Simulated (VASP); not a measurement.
# ZnS (strained zincblende), r²SCAN single-point calculation: the unnamed code's output and VASP's

```cif
data_structure
_symmetry_space_group_name_H-M 'P 1'
_symmetry_Int_Tables_number 1
_cell_length_a 3.7910
_cell_length_b 3.7910
_cell_length_c 3.8100
_cell_angle_alpha 59.834
_cell_angle_beta 59.834
_cell_angle_gamma 60.332
_cell_volume 38.72
loop_
_atom_site_label
_atom_site_type_symbol
_atom_site_fract_x
_atom_site_fract_y
_atom_site_fract_z
_atom_site_occupancy
Zn1 Zn 0.00000 0.00000 0.00000 1
S1 S 0.25000 0.25000 0.25000 1
```

The unnamed code printed

```
SCF 1 converged in 6 iterations: F = -4233.448837 eV  dr2 = 1.54e-8
  greatest PAW one-centre occupation: 0.983 electrons in one spin orbital (limit 2), on the Zn atom at site 0 (counted from 0), in its partial waves of l = 2
NSCF: frozen V_eff on 6 k-points
SCF converged after 6 iterations
Free energy (F): -4233.448837 eV
Harris-Foulkes:  -4233.448837 eV  (|F-HF|=6.88e-9)
Internal energy: -4233.448837 eV  (E = F + TS)
E sigma→0 (E₀):  -4233.448837 eV
Fermi energy:    5.782128 eV
--- Per-component energies (eV) ---
  E_band       = 0.742349
  E_kinetic    = 237.848606
  E_local      = -2034.218574  (includes V_loc(G=0)·N_el)
  E_nonlocal   = 646.494895
  E_hartree    = 853.739114
  E_xc         = -215.970616
  E_vxc        = -148.483682  (∫ρ·V_xc dr)
  E_paw        = -2459.754492  (= ΣΔE_a)
  E_vpaw       = -415.722518  (= ΣTr[D̂ρ^β])
  E_aug_tail   = -0.000061  (compensation charges beyond the density's cutoff)
  E_vtau       = 7.345878  (kinetic-family band-sum trace: ∫τ·v_τ [+ j·A + Jᵃ·Aᵃ] dr)
  E_ewald      = -1261.295323
  E_core_change = -0.292385  (= ΣΔE_core)
  E_smearing   = -0.000000  (= −TS)
  E_closure    = 0.000000  (closes the sum)
  Σ components = -4233.448837   (vs F -4233.448837, Δ=0.00e0)
--- Forces (eV/Å), atoms counted from 1 ---
  atom   1  Zn     0.00000000     0.00000000    -0.00000000
  atom   2  S     -0.00000000    -0.00000000     0.00000000
  max |Σ_I F_I| component: 2.78e-17 eV/Å
--- Stress (GPa, compression-positive) ---
        0.707204      -0.000000       0.000000
       -0.000000       0.707204       0.000000
       -0.000000       0.000000       1.130105
  P = ⅓ Tr σ = 0.8482 GPa (8.482 kbar)
--- Band table (eV; the first three rows and the last of 59) ---
  k-point 0: bands = ["-8.0568", "-0.8182", "-0.8182", "-0.8121", "-0.2549", "-0.2521", "5.7458", "5.7458", "5.7821", "8.5095", "12.6136", "12.6136", "12.6141"]
  k-point 1: bands = ["-7.9332", "-0.8146", "-0.7955", "-0.7906", "-0.2562", "-0.2541", "4.6579", "5.5876", "5.6177", "9.2978", "12.5278", "12.8770", "12.8863"]
  k-point 2: bands = ["-7.6099", "-0.7638", "-0.7455", "-0.7389", "-0.2516", "-0.2516", "2.8620", "5.2420", "5.2841", "9.8145", "13.2162", "13.2310", "13.3089"]
  k-point 58: bands = ["-6.7285", "-0.8375", "-0.4414", "-0.4414", "-0.1706", "-0.0153", "1.1067", "3.3673", "3.3673", "9.4027", "10.1590", "17.7190", "18.6534"]
```

Datasets and cutoffs are each program's own. VASP's cell holds 18 valence electrons and the unnamed code's 18. The unnamed code's stress includes a Pulay correction; VASP's doesn't.

What does VASP give for the same cell and level of theory?

gap between bands v and c 2.74 eV; least direct gap 2.74 eV; pressure 0.9 GPa.

From OUTCAR

```
k-points           NKPTS =     59   k-points in BZ     NKDIM =     59   number of bands    NBANDS=     16

   NELECT =      18.0000    total number of electrons

   dimension x,y,z NGX =    28 NGY =   28 NGZ =   28
   dimension x,y,z NGXF=    56 NGYF=   56 NGZF=   56

  energy-cutoff  :      520.00
  volume of cell :       38.72
      direct lattice vectors                 reciprocal lattice vectors
     0.000000000  2.694085831  2.667144973    -0.185591711  0.185591711  0.187466375
     2.694085831  0.000000000  2.667144973     0.185591711 -0.185591711  0.187466375
     2.694085831  2.694085831  0.000000000     0.185591711  0.185591711 -0.187466375

 k-points in reciprocal lattice and weights: KPOINTS created by Atomic Simulation Env
   0.00000000  0.00000000  0.00000000       0.002
   0.12500000  0.00000000  0.00000000       0.016
   0.25000000  0.00000000  0.00000000       0.016
   0.37500000  0.00000000  0.00000000       0.016
   0.50000000  0.00000000  0.00000000       0.008
   0.12500000  0.12500000  0.00000000       0.004
   0.25000000  0.12500000  0.00000000       0.016
   0.37500000  0.12500000  0.00000000       0.016
   ...

 E-fermi :   2.1699

 k-point     1 :       0.0000    0.0000    0.0000
  band No.  band energies     occupation
      1     -11.8027      2.00000
      2      -4.5685      2.00000
      3      -4.5684      2.00000
      4      -4.5626      2.00000
      5      -3.9975      2.00000
      6      -3.9950      2.00000
      7       1.9979      2.00000
      8       1.9979      2.00000
      9       2.0340      2.00000
     10       4.7728      0.00000
     11       8.8980      0.00000
     12       8.8982      0.00000
     13       8.8984      0.00000
     14      14.2485      0.00000
     15      14.4146      0.00000
     16      14.6710      0.00000

 k-point     2 :       0.1250    0.0000    0.0000
  band No.  band energies     occupation
      1     -11.6793      2.00000
      2      -4.5648      2.00000
      3      -4.5457      2.00000
      4      -4.5409      2.00000
      5      -3.9988      2.00000
      6      -3.9970      2.00000
      7       0.9100      2.00000
      8       1.8399      2.00000
      9       1.8698      2.00000
     10       5.5614      0.00000
     11       8.8095      0.00000
     12       9.1630      0.00000
     13       9.1723      0.00000
     14      13.6510      0.00000
     15      13.7807      0.00000
     16      15.4624      0.00000

 k-point     3 :       0.2500    0.0000    0.0000
  band No.  band energies     occupation
      1     -11.3568      2.00000
      2      -4.5136      2.00000
      3      -4.4953      2.00000
      4      -4.4888      2.00000
      5      -3.9948      2.00000
      6      -3.9945      2.00000
      7      -0.8858      2.00000
      8       1.4947      2.00000
      9       1.5367      2.00000
     10       6.0777      0.00000
     11       9.4985      0.00000
     12       9.5179      0.00000
     13       9.5944      0.00000
     14      13.5054      0.00000
     15      13.5484      0.00000
     16      14.8701      0.00000

 k-point     4 :       0.3750    0.0000    0.0000
  band No.  band energies     occupation
      1     -10.9903      2.00000
      2      -4.4544      2.00000
      3      -4.4466      2.00000
      4      -4.2822      2.00000
      5      -3.9790      2.00000
      6      -3.9758      2.00000
      7      -2.4959      2.00000
      8       1.1858      2.00000
      9       1.2388      2.00000
     10       5.9542      0.00000
     11       9.4500      0.00000
     12       9.5348      0.00000
     13      10.9154      0.00000
     14      14.5268      0.00000
     15      14.7329      0.00000
     16      14.7518      0.00000

 k-point     5 :       0.5000    0.0000    0.0000
  band No.  band energies     occupation
      1     -10.8218      2.00000
      2      -4.4411      2.00000
      3      -4.4324      2.00000
      4      -3.9679      2.00000
      5      -3.9630      2.00000
      6      -3.7929      2.00000
      7      -3.5137      2.00000
      8       1.0655      2.00000
      9       1.1227      2.00000
     10       5.8626      0.00000
     11       9.3457      0.00000
     12       9.4396      0.00000
     13      11.5016      0.00000
     14      14.9706      0.00000
     15      16.0776      0.00000
     16      16.1629      0.00000

 k-point     6 :       0.1250    0.1250    0.0000
  band No.  band energies     occupation
      1     -11.6362      2.00000
      2      -4.5831      2.00000
      3      -4.5262      2.00000
      4      -4.5262      2.00000
      5      -4.0122      2.00000
      6      -3.9851      2.00000
      7       1.0053      2.00000
      8       1.5633      2.00000
      9       1.5633      2.00000
     10       5.9286      0.00000
     11       8.1372      0.00000
     12       9.5664      0.00000
     13       9.5665      0.00000
     14      12.6840      0.00000
     15      14.4660      0.00000
     16      16.0552      0.00000

 ...

  Total        0.1747947      0.1747947      0.2695525      0.0000000      0.0000000      0.0000000
  in kB        7.2333494      7.2333494     11.1546119      0.0000000      0.0000000      0.0000000
  external PRESSURE =       8.5404369 kB  Pullay stress =       0.0000000 kB

 POSITION                                       TOTAL-FORCE (eV/Angst)
 -----------------------------------------------------------------------------------
      0.00000      0.00000      0.00000        -0.000000     -0.000000     -0.000000
      1.34704      1.34704      1.33357         0.000000      0.000000      0.000000
 -----------------------------------------------------------------------------------
    total drift:                                0.000013      0.000013      0.000005

  FREE ENERGIE OF THE ION-ELECTRON SYSTEM (eV)
  ---------------------------------------------------
  free  energy   TOTEN  =       -18.8648669509 eV

  energy  without entropy=      -18.8648669509  energy(sigma->0) =      -18.86486695
```

Run time: the r2SCAN single point behind this (2 atoms in its input) took 1.9 min of wall time on one MPI rank of Intel Xeon Platinum 8488C. Launch command: `mpirun -np 1 vasp_std`. The host was shared with other jobs.
